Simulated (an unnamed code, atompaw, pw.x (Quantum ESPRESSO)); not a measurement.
Equation-of-state test of one PAW (atompaw) potential (silicon)

```json
{"Element": "Si", "Generator": "atompaw 4.2.0.5", "Type": "PAW", "Functional": "PBEsol", "Relativity": "scalar-relativistic", "Frozen core": "[Ne]", "Valence charge": "4", "Reference configuration": "3s1.75 3p2.25", "Partial waves": "3s (bound): rc 2.05 bohr; 3s channel at 0.65 Ry: rc 2.05 bohr; 3p (bound): rc 2.65 bohr; 3p channel at 3.55 Ry: rc 2.65 bohr; 3d channel at 0.15 Ry: rc 2.55 bohr; 3d channel at 1.65 Ry: rc 2.55 bohr", "Local potential": "bessel scheme, radius 2.50 bohr", "Core correction": "smooth core density matched at 1.95 bohr", "Augmentation charge": "besselshape compensation charge, radius 2.10 bohr; PAW radius 2.65 bohr; waves and projectors: custom rrkj gramschmidtortho"}
```

Atomic tests: cutoffs needed: 8 Ry and 10 Ry (the cutoffs (Ry, on a coarse ladder) from which the occupation-weighted sum of valence levels, in a spherical-Bessel basis at the reference potential, stays within 10 and 1 mRy of its value at 400 Ry); ghost test: no extra level below or beside the all-electron valence levels (s, p, d, f tested) (spherical-Bessel basis up to 400 Ry, 20 bohr box); lowest eigenvalue of the overlap operator: 0.55 (s channel).

Crystal test: diamond Si in pw.x 7.5, no spin, 9³ k-points, Fermi–Dirac smearing 0.01 Ry, cutoffs 40/400 Ry. The reference is all-electron LAPW (unnamed code) with the same functional, mesh and smearing; V0 and B0 come from Birch–Murnaghan fits to the pressures at five volumes. Errors are pseudo minus all-electron; Δ is the rms difference of the E(V) curves that follow from these fits, minima aligned, over ±6 % about the mean V0. Mesh and smearing are coarse, so the numbers serve the comparison and aren't converged zero-temperature values; the lattice is a test structure that the element need not adopt.

| V (Å³/atom) | P all-electron (GPa) | P pseudo (GPa) |
| --- | --- | --- |
| 19.005 | 5.52 | 6.40 |
| 19.505 | 2.66 | 3.51 |
| 20.005 | 0.14 | 0.92 |
| 20.505 | -2.06 | -1.36 |
| 21.005 | -4.00 | -3.37 |

All-electron: a0 = 5.432 Å (V0 = 20.04 Å³/atom), B0 = 93.4 GPa.

Pseudopotential: mean pressure error (GPa): +0.77; a0 (Å): 5.447; a0 error (%): +0.27; B0 error (%): -0.3; Δ (meV/atom): 3.3. The largest radius (2.65 bohr) exceeds half the bond length (2.22 bohr), so the spheres overlap, which is one possible source of error among others.

**Question.** At the middle volume, how do free energy and pressure move when the wave cutoff is lowered (ecutrho held at 400 Ry)?

**Answer.**

```csv
cutoff (Ry),shift of F (meV/atom),shift of P (GPa)
18,+3.9,-0.00
24,+0.7,+0.00
32,+0.4,+0.02
```

The run at the middle volume (35 k-points, 8 iterations) took about 22 s on one core of a shared host (AMD EPYC 7R43 64-Core Processor, 256 threads, 1004 GiB, load 138).
